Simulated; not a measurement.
The elements of this relaxed trial crystal are hidden behind letters.

```
lattice vectors (Å)
   5.1840    0.0000    0.0000
  -2.5920    4.4894    0.0000
   0.0000    0.0000    5.0925
fractional positions
X 0.0000 0.5000 0.5000
X 0.3333 0.6667 0.0000
X 0.6667 0.3333 0.0000
X 0.5000 0.0000 0.5000
X 0.5000 0.5000 0.5000
Z 0.0000 0.0000 0.0000
```

Method: DFT PBE, scalar-relativistic, plane waves, PAW. Cutoff 420 eV, Γ-centred 12×12×8 mesh (6-atom cell), Gaussian smearing of 0.10 eV, no spin polarisation.

```
Space group                                : P6/mmm (No. 191)
Conventional cell                          : a = 5.184 Å, c = 5.092 Å
Volume per atom                            : 19.75 Å³
Density                                    : 5.35 g/cm³
Formation energy                           : +0.04 eV/atom
Gap on the 12×12×8 mesh of the 6-atom cell : 0 eV (a metal)
```

Energies are uncorrected and count from the elements' standard states at the same level.

Task: X is a p-block element of period 4 and Z is a p-block element of period 2. Which elements are they?

Result: X = Ge, Z = F, so the formula is Ge5F. Density times volume gives a mean mass of 5.35 × 19.75/1.6605 = 63.6 u per atom, and this set has 63.7 u. Among the elements that the hints allow, noble gases aside, only these give it. Around Ge on a site of symmetry mmm lie 4 Ge at 2.59 Å and 4 Ge at 2.95 Å; Ge on a site of symmetry -6m2 has 9 Ge at 2.95–2.99 Å and 3 F at 2.99 Å; around F lie 6 Ge at 2.99 Å (long against covalent radii, as for large ions).

Symmetry constrained the relaxation, so the result can be a saddle point. Another cell of Ge5F relaxed alike, in P6/mmm, lies 149 meV/atom lower, so this cell isn't the stable form at this level.

Wall time of the runs with 6 atoms in the input, where recorded: PBE single point, 4.8 s; PBE cell relaxation (3 runs), 58 s to 2.1 min each. They ran on one thread of Intel Xeon Platinum 8488C (Sapphire Rapids). Launch command: `dft run input.yaml --threads 1 --pin off --max-ram 2560MiB --backend cpu --events-out ev --progress --plain --runs-dir out`. Each time covers all that its run computed. The hosts were shared, and the program was a development build.
